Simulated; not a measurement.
# What a trial cell of Be4TeSe3 relaxes into

Level of theory: DFT PBE, scalar-relativistic, plane waves, PAW. Cutoff 420 eV, Gaussian smearing, Γ-centred meshes. Cell and atoms relax first on a coarse mesh, the cell is then made exact in the group found at 0.06 to 0.08 Å, and last on a converged mesh; the steps can't lower the symmetry of their start. No spin polarisation.

This trial cell of Be4TeSe3 was written down by chemical analogy (P-4m2, No. 115). Its size is a guess.

```cif
data_structure
_symmetry_space_group_name_H-M 'P 1'
_symmetry_Int_Tables_number 1
_cell_length_a 3.6900
_cell_length_b 3.6900
_cell_length_c 10.4200
_cell_angle_alpha 90.000
_cell_angle_beta 90.000
_cell_angle_gamma 90.000
_cell_volume 141.88
loop_
_atom_site_label
_atom_site_type_symbol
_atom_site_fract_x
_atom_site_fract_y
_atom_site_fract_z
_atom_site_occupancy
Be1 Be 0.50000 0.00000 0.38000 1
Be2 Be 0.00000 0.50000 0.62000 1
Be3 Be 0.00000 0.50000 0.13700 1
Be4 Be 0.50000 0.00000 0.86300 1
Te1 Te 0.00000 0.00000 0.00000 1
Se1 Se 0.50000 0.50000 0.26000 1
Se2 Se 0.00000 0.00000 0.50000 1
Se3 Se 0.50000 0.50000 0.74000 1
```

The zero of energy is the elements' standard structures at the same level; no fitted shifts are applied.

Task: Which structure results?

Result: The symmetry stays P-4m2 (No. 115). The volume per atom grows by 5.1 %, from 17.7 to 18.6 Å³. The shortest distance goes from 2.23 Å (Be–Se) to 2.26 Å (Be–Se). Conventional cell: a = 3.754 Å, c = 10.582 Å. Around Be on its first site lie 4 Se at 2.27 Å; around Be on its second site lie 2 Se at 2.26 Å and 2 Te at 2.40 Å; Te has 4 Be at 2.40 Å; Se on a site of symmetry 2mm is surrounded by 4 Be at 2.26–2.27 Å; Se on a site of symmetry -4m2 has 4 Be at 2.27 Å.

```cif
data_structure
_symmetry_space_group_name_H-M 'P 1'
_symmetry_Int_Tables_number 1
_cell_length_a 3.7544
_cell_length_b 3.7544
_cell_length_c 10.5823
_cell_angle_alpha 90.000
_cell_angle_beta 90.000
_cell_angle_gamma 90.000
_cell_volume 149.17
loop_
_atom_site_label
_atom_site_type_symbol
_atom_site_fract_x
_atom_site_fract_y
_atom_site_fract_z
_atom_site_occupancy
Be1 Be 0.50000 0.00000 0.38018 1
Be2 Be 0.00000 0.50000 0.61982 1
Be3 Be 0.00000 0.50000 0.14081 1
Be4 Be 0.50000 0.00000 0.85919 1
Te1 Te 0.00000 0.00000 0.00000 1
Se1 Se 0.50000 0.50000 0.26013 1
Se2 Se 0.00000 0.00000 0.50000 1
Se3 Se 0.50000 0.50000 0.73987 1
```

Task: How does it come out in energy, and is it a metal?

Result:

| Item | Value |
| --- | --- |
| Formation energy | −0.660 eV/atom |
| Gap on the 8×8×4 mesh of the 8-atom cell | 2.16 eV |

Whether it is stable depends on the other phases of the system, which aren't compared here.

The last run used Gaussian smearing of 0.02 eV. Spin–orbit coupling, which can matter for Te, is left out. Kohn–Sham gaps at this level usually fall short of measured ones. The missing spin–orbit coupling can work the other way here. The reference forms of Se and Te are held partly by dispersion forces, which this level lacks. A later test with randomly moved atoms came back to the same energy, though modes that don't fit the test's cell weren't probed.

Cost: of two of the runs behind this (PBE cell relaxation; inputs of 8 atoms), the shorter took 16 s of wall time and the longer 2.2 min, on one thread of Intel Xeon Platinum 8488C (Sapphire Rapids). Launch command: `dft run input.yaml --threads 1 --pin off --max-ram 2560MiB --backend cpu --events-out ev --progress --plain --runs-dir out`. The hosts were shared, so the times are rough. The program was a development build.
